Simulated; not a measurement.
Two states of MnSb

```yaml
crystal:
  lattice:
    - [5.61717, 2.80858, 2.80858]
    - [2.80858, 5.61717, 2.80858]
    - [2.80858, 2.80858, 5.61717]
  atoms:
    - { symbol: Mn, position: [0.00000, 0.00000, 0.00000] }
    - { symbol: Mn, position: [0.50000, 0.50000, 0.50000] }
    - { symbol: Sb, position: [0.25000, 0.25000, 0.25000] }
    - { symbol: Sb, position: [0.75000, 0.75000, 0.75000] }
```

The numbers come from plane-wave PAW DFT: PBE, 420 eV, 6×6×6 Γ-centred k points, fermi-dirac occupations (width 0.1 eV). Nothing was relaxed.

State A: Mn1 up, Mn2 down (collinear spin). State B: Mn1 up, Mn2 up (collinear spin).

Task: Which state is lower, and how do they differ?

Result: State B is lower by 136.7 meV an atom at zero smearing; in free energy at this smearing B lies -128.7 meV an atom from A.

```json
{"state": "A", "free energy (meV/atom)": "128.7", "largest moment in a small sphere (μB)": "3.59", "net moment (μB/cell)": "0.00", "gap on mesh (eV)": "metal", "pressure (GPa)": "-1.5", "largest force (eV/Å)": "0.00"}
{"state": "B", "free energy (meV/atom)": "0.0", "largest moment in a small sphere (μB)": "3.81", "net moment (μB/cell)": "7.66", "gap on mesh (eV)": "metal", "pressure (GPa)": "-1.4", "largest force (eV/Å)": "0.00"}
```

Origin: a known structure type with other elements, at an estimated volume, so it need not be a known compound. Caveats: the k mesh is coarse if the cell is a metal.

Cost: of two timed runs behind this (inputs of 4 atoms), the shorter took 64 s of wall time and the longer 72 s, on one thread (processor not recorded). The program was a development build.
